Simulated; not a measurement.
# LiF: the band gap up the ladder of functionals

An exercise on one series of results from a longer session: the logs are not shown, and one member is left open.

The runs shown are made with an electronic-structure code. PAW datasets, plane waves. The calculation is spin-unpolarised, and the structure need not be a phase that has been made.

**The cell**

The cell was relaxed beforehand with r2SCAN.

In-plane lattice: a = 3.086 Å, b = 3.086 Å, γ = 120.0°; thickness between the outer nuclei 0.00 Å. Li has 3 F at 1.78 Å; F has 3 Li at 1.78 Å.

The structure in full:

```
CELL_PARAMETERS angstrom
3.08604 0.00000 0.00000
-1.54302 2.67259 0.00000
0.00000 0.00000 24.60000
ATOMIC_POSITIONS crystal
Li 0.33333 0.66667 0.33333
F 0.66667 0.33333 0.33333
```
Two periodic directions, a and b.

The first run:

input.yaml

```yaml
crystal:
  lattice:
    - [3.086041506, 0.0, 0.0]
    - [-1.543020753, 2.6725903413, 0.0]
    - [0.0, 0.0, 24.6]
  atoms:
    - { symbol: Li, position: [0.3333333333, 0.6666666667, 0.3333333333] }
    - { symbol: F, position: [0.6666666667, 0.3333333333, 0.3333333333] }
  periodic: [true, true, false]
kpoints:
  mp_grid: { grid: [12, 12, 1] }
  band_path:
    path:
      - [0, 0, 0]
      - [0.5, 0, 0]
      - [0.3333333333333, 0.3333333333333, 0]
      - [0, 0, 0]
    npoints: 10
hamiltonian:
  xc: pbe
scf:
  occupations: { method: fermi_dirac, width: 0.02 }
  n_extra_bands: 4
output:
  forces: true
  stress: true
  eigenvalues: true
  write_density: true
  write_potential: true
  elf: true
  volumetric_format: npy
```

Launch:

```console
$ dft run input.yaml --threads 2 --pin off --max-ram 29491MiB --backend cpu --events-out ev --progress --plain --runs-dir out
```

Steps of the session up to this table: Band structure with PBE; r2SCAN at the same geometry; Single point with HSE06; PBE0 at the same geometry; LDA; Single point with r2SCAN0; Hartree-Fock at the same geometry.

One of the session's tables, all rows but one given; the rest of the session is left out.

| level | gap (eV) |
| --- | --- |
| PBE | ? |
| r2SCAN | 7.72 |
| HSE06 | 8.65 |
| PBE0 | 9.34 |
| LDA | 6.99 |
| r2SCAN0 | 9.94 |
| Hartree-Fock | 15.35 |

Q: Estimate the row for PBE from the others.

The run gave: gap (eV): 6.80. In the column «gap (eV)» it is the lowest.

Meshes: PBE 12×12×1, r2SCAN 12×12×1, HSE06 6×6×1, PBE0 6×6×1, LDA 12×12×1, r2SCAN0 6×6×1, Hartree-Fock 6×6×1

What this shows: The gap runs from 6.80 eV (PBE) to 15.35 eV (Hartree-Fock). Against HSE06, PBE is short by 1.85 eV, at 79 % of it, and r2SCAN 89 %. PBE0 lies 0.69 eV above HSE06, which differs from it by screening the long-range exchange.

Caveats from the session: Warnings in the runs' records: stress exchange threshold loose, stress scf threshold loose, xc potential rough in thin density.

Timing: 7 timed runs behind this (inputs of 2 atoms) took 1.8 to 31 s of wall time each (median 15 s), on 2 threads of AMD EPYC 7R13 (Zen 3), plus one NVIDIA H100 GPU for 4 of the runs. Of these: LDA single point, 1.8 s on 2 threads; PBE band structure, 2.5 s on 2 threads; r2SCAN single point, 5.2 s on 2 threads; HSE06 single point, 15 s on one NVIDIA H100 GPU, with 2 threads; PBE0 single point, 21 s on one NVIDIA H100 GPU, with 2 threads; r2SCAN0 single point, 23 s on one NVIDIA H100 GPU, with 2 threads. The times give a sense of scale, and aren't a controlled comparison. The hosts were shared, so the times are rough. The program was a development build.
